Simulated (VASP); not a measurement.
The system is TiBr3.

```
Ti Br
1.0
     5.00263    0.00000    0.00000
    -2.50132    4.33241    0.00000
     0.00000    0.00000    5.34205
Ti Br
1 3
Direct
  0.00000 0.00000 0.00000
  0.00000 0.00000 0.50000
  0.33333 0.66667 0.00000
  0.66667 0.33333 0.00000
```

The cell was built by a generator and needn't be a form met in nature.

```yaml
Program: VASP 6.6.1
Task: relaxation of cell and atoms
Functional: PBE
Potentials_or_basis: VASP PAW PBE potentials, release 64 (Ti_sv, Br)
Cutoff: 520 eV
k_mesh: 4 × 4 × 3
Occupations: gaussian, width 0.15 eV
Spin: no spin polarisation
```

At the start: pressure -2.0 GPa; volume 28.95 Å³/atom.

Problem. Where does the relaxation end?

Solution. Over 5 steps the energy falls by 44.1 meV/atom and the volume is 27.39 Å³/atom (-5.4 %); space group P6/mmm (No. 191, to 0.05 Å).

The path:
```csv
step,energy change (eV),largest force (eV/Å),pressure (GPa),volume (Å³)
1,0.0000,0.0000,-1.97,115.78
2,-0.1606,0.0000,-0.11,109.81
3,-0.1714,0.0000,0.60,108.09
4,-0.1714,0.0000,0.72,107.93
5,-0.1765,0.0000,0.08,109.57
```

Final structure:
```
CELL_PARAMETERS angstrom
5.05257 0.00000 0.00000
-2.52629 4.37566 0.00000
0.00000 0.00000 4.95619
ATOMIC_POSITIONS crystal
Ti 0.00000 0.00000 0.00000
Br 0.00000 0.00000 0.50000
Br 0.33333 0.66667 0.00000
Br 0.66667 0.33333 0.00000
```

Caveat: the k mesh is coarse (spacing up to 0.39 Å⁻¹), so the values aren't converged; an odd number of electrons without spin polarisation forces a metal; a magnetic or distorted state may lie lower.

Cost: the PBE cell relaxation behind this (4 atoms in its input) took 38 s on one MPI rank of AMD EPYC 9R45 (Zen 5). Launch command: `mpirun -np 1 vasp_std > vasp.out`. The host was shared with other jobs, which can slow a run.
